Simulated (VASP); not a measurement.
Crystal: CrBr2.

```
Cr Br
1.0
     3.93460    0.00000    0.00000
    -1.96730    3.40746    0.00000
     0.00000    0.00000    6.34732
Cr Br
1 2
Direct
  0.00000 0.00000 0.00000
  0.33333 0.66667 0.25200
  0.66667 0.33333 0.74800
```

Measurements of this composition are mostly on another form, of space group No. 12.

Base run:

| Item | Value |
| --- | --- |
| Program | VASP 6.6.1 |
| Functional | PBE |
| Potentials or basis | VASP PAW PBE potentials, release 64 (Cr_pv, Br) |
| Cutoff | 520 eV |
| k mesh | 6 × 6 × 3 |
| Occupations | gaussian, width 0.05 eV |
| Spin | collinear spin, ferromagnetic start |
| Starting moments | [3.0, 0.0, 0.0] μB |
| Fixed moment | 4 μB |
| Hubbard terms | Cr d U = 7 eV |

Its results: pressure -1.5 GPa; site moments Cr +4.04; Br -0.13 μB; largest force 0.477 eV/Å.

Problem. The run is repeated on the same cell with these changes: hubbard terms from Cr d U = 7 eV to none; further incar settings from ALGO = Normal; EDIFF = 1e-06 to ALGO = Normal; EDIFF = 1e-06; NBANDS = 24. What comes out?

Solution. Pressure -3.7 GPa; site moments Cr +3.73; Br -0.04 μB; largest force 0.825 eV/Å.

Caveats: this functional lacks dispersion, which binds the layers, so the pressure and a relaxed spacing across them are unreliable; the total moment is fixed, so each spin has its own Fermi level.

Wall times with 3 atoms in the input: PBE single point, 38 s; PBE+U single point, 42 s. They ran on one MPI rank of Intel Xeon 6975P-C (Granite Rapids). Launch command: `mpirun -np 1 vasp_std > vasp.out`. The times give a sense of scale, and aren't a controlled comparison. The hosts were shared, so the times are rough.
